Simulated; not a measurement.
SrIr: convergence with k mesh

Input of the first run (k mesh 2 × 3 × 3); the others differ in this setting and in those tied to it:

File input.yaml:

```yaml
crystal:
  lattice:
    - [-1.91655326, 2.10778397, 3.27476774]
    - [1.91655326, -2.10778397, 3.27476774]
    - [1.91655326, 2.10778397, -3.27476774]
  atoms:
    - { symbol: Sr, position: [0.067385, 0.053253, -0.008772] }
    - { symbol: Ir, position: [0.396997, 0.39382, -0.013739] }
hamiltonian:
  xc: pbe
  pseudopotentials: { kind: nc, source: spms }
kpoints:
  mp_grid: { grid: [2, 3, 3] }
scf:
  occupations: { method: fermi_dirac, width: 0.1 }
output:
  forces: true
  stress: true
  eigenvalues: true
```

Potentials or basis: SPMS NC.

The run is started by

```sh
$ dft run input.yaml --threads 2 --pin off --max-ram 5632MiB --backend cpu --events-out ev --progress --plain --runs-dir out
```

The cell isn't the ideal one: atoms moved at random, drawn with an rms of 0.05 Å.

The cell was built by a generator and needn't be a form met in nature.

Hardware: 2 threads of Arm Neoverse V2, with other jobs on the host.

| k mesh | energy less the tightest run, at zero smearing (meV/atom) | pressure (GPa) | largest force (eV/Å) | SCF cycles | CPU time (s) | peak memory (GiB) |
| --- | --- | --- | --- | --- | --- | --- |
| 2 × 3 × 3 | 10.04 | 12.09 | 4.788 | 10 | 1.1 | 0.25 |
| 3 × 3 × 4 | -11.21 | 12.71 | 5.068 | 10 | 1.9 | 0.26 |
| 4 × 4 × 5 | 7.61 | 13.03 | 5.150 | 10 | 4 | 0.29 |
| 4 × 5 × 5 | 12.49 | 12.93 | 5.091 | 10 | 5.1 | 0.3 |
| 6 × 6 × 7 | -0.30 | 12.92 | 5.122 | 10 | 12 | 0.35 |
| 7 × 7 × 8 | 1.11 | 12.94 | 5.122 | 10 | 19 | 0.4 |
| 9 × 9 × 11 | 0.20 | 12.94 | 5.123 | 10 | 44 | 0.56 |
| 10 × 11 × 13 | 0.09 | 12.93 | 5.123 | 10 | 69 | 0.74 |
| 12 × 13 × 15 | 0.00 | 12.93 | 5.123 | 10 | 110 | 1 |

Against the tightest run, the energy stays within 1 meV/atom from 9 × 9 × 11 on; the pressure stays within 0.1 GPa from 4 × 5 × 5 on; the largest force stays within 0.005 eV/Å from 6 × 6 × 7 on. Meshes of other sizes hit other points, so gaps and Fermi surfaces needn't settle smoothly. The tightest run that finished is the yardstick and may itself not be fully converged.

Spin-orbit coupling is left out, which matters for the levels of Ir.
